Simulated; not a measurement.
All numbers below come from DFT PBE, scalar-relativistic, plane waves, PAW. All cells share a 420 eV cutoff and Γ-centred k meshes spaced about 0.3 Å⁻¹ or finer (0.25 for metals, 2π included). No spin polarisation.

Relaxed forms of Be₄TeSe₃:

Cell 1. Space group P-43m (No. 215), cubic, a = 5.304 Å. Be is surrounded by 3 Se at 2.27 Å and 1 Te at 2.39 Å; Te has 4 Be at 2.39 Å; around Se lie 4 Be at 2.27 Å.

Cell 2. Space group I-42m (No. 121), tetragonal, a = 5.303 Å, c = 10.596 Å. Around Be lie 3 Se at 2.25–2.27 Å and 1 Te at 2.41 Å; Te is surrounded by 4 Be at 2.41 Å; Se on a site of symmetry -4 is surrounded by 4 Be at 2.27 Å; Se on a site of symmetry -42m is surrounded by 4 Be at 2.25 Å.

Question: Order them by Kohn–Sham gap, widest first, and say which is lowest in energy.

Answer: Gaps on the mesh: 2.34 eV for cell 2, 2.07 eV for cell 1. Lowest in energy is cell 2; cell 1 lies 7 meV/atom higher. The lowest form also has the widest gap. Counting Se or Te atoms around Be (for each partner element, those within 1.25 times its shortest distance or 1.15 times the sum of covalent radii, where it is the nearest in units of that sum or under 1.3): cell 1 (P-43m, 18.7 Å³/atom) has Be 4; cell 2 (I-42m, 18.6 Å³/atom) has Be 4.

Gaps are read on each cell's k mesh and can be smaller between its points; Kohn–Sham gaps at this level usually fall short of measured ones. The missing spin–orbit coupling can work the other way here. These runs have no spin–orbit coupling, which can matter for Te. With atoms moved at random, cell 2 came back. Cell 1 had no clear such test and can be a saddle point. Some candidate types were left out of the draw beforehand, so a known form may be missing.

Of two of the runs behind this (PBE cell relaxation; inputs of 8 atoms), the shorter took 35 s of wall time and the longer 75 s, on one thread of Intel Xeon Platinum 8488C (Sapphire Rapids). Launch command: `dft run input.yaml --threads 1 --pin off --max-ram 2560MiB --backend cpu --events-out ev --progress --plain --runs-dir out`. The hosts were shared, so the times are rough. The program was a development build.
